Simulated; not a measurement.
Computed with DFT PBE, scalar-relativistic, plane waves, PAW. All cells share a 420 eV cutoff and Γ-centred k meshes spaced at most about 0.3 Å⁻¹ (2π included). No spin polarisation.

Temperature and zero-point effects are left out.

Two forms of LuAl₃N₄ were relaxed alike.

A. Space group P6_3mc (No. 186), hexagonal, a = 6.585 Å, c = 5.145 Å. Around Lu lie 4 N at 2.15–2.27 Å, 1 N at 2.88 Å and 12 Al at 3.19–3.30 Å; Al is surrounded by 4 N at 1.90–2.02 Å, 6 Al at 3.15 Å, 4 Lu at 3.19–3.30 Å and 1 N at 3.25 Å; around N on a site of symmetry m lie 3 Al at 1.90 Å and 1 Lu at 2.15 Å; N on a site of symmetry 3m is surrounded by 3 Al at 2.02 Å and 1 Lu at 2.27 Å.

B. Space group Pmn2_1 (No. 31), orthorhombic, a = 6.583 Å, b = 5.674 Å, c = 5.144 Å. Lu is surrounded by 4 N at 2.17–2.28 Å, 1 N at 2.86 Å and 12 Al at 3.15–3.31 Å; around Al on a site of symmetry m lie 4 N at 1.88–1.97 Å, 6 Al at 3.15–3.18 Å, 4 Lu at 3.18–3.31 Å and 1 N at 3.24 Å; around Al on a site of symmetry 1 lie 4 N at 1.89–1.99 Å, 8 Al at 3.15–3.41 Å, 4 Lu at 3.15–3.29 Å and 1 N at 3.25 Å; N on a site of symmetry m is surrounded by 3 Al at 1.91–1.92 Å and 1 Lu at 2.19 Å; N on a site of symmetry 1 is surrounded by 3 Al at 1.88–1.90 Å and 1 Lu at 2.17 Å; 1 more site not described.

Question: Which form is favoured at zero pressure, and by what margin per atom?

Answer: B is lower, by 28 meV/atom. A has Lu and Al ordered on wurtzite sites, space group P6_3mc (No. 186), 12.1 Å³/atom and a gap of 3.07 eV on its mesh; B has Lu and Al ordered on wurtzite sites, space group Pmn2_1 (No. 31), 12.0 Å³/atom and a gap of 3.21 eV. Both come from invented guesses.

Kohn–Sham gaps at this level usually fall short of measured ones. Cells relaxed within their symmetry can be saddle points.
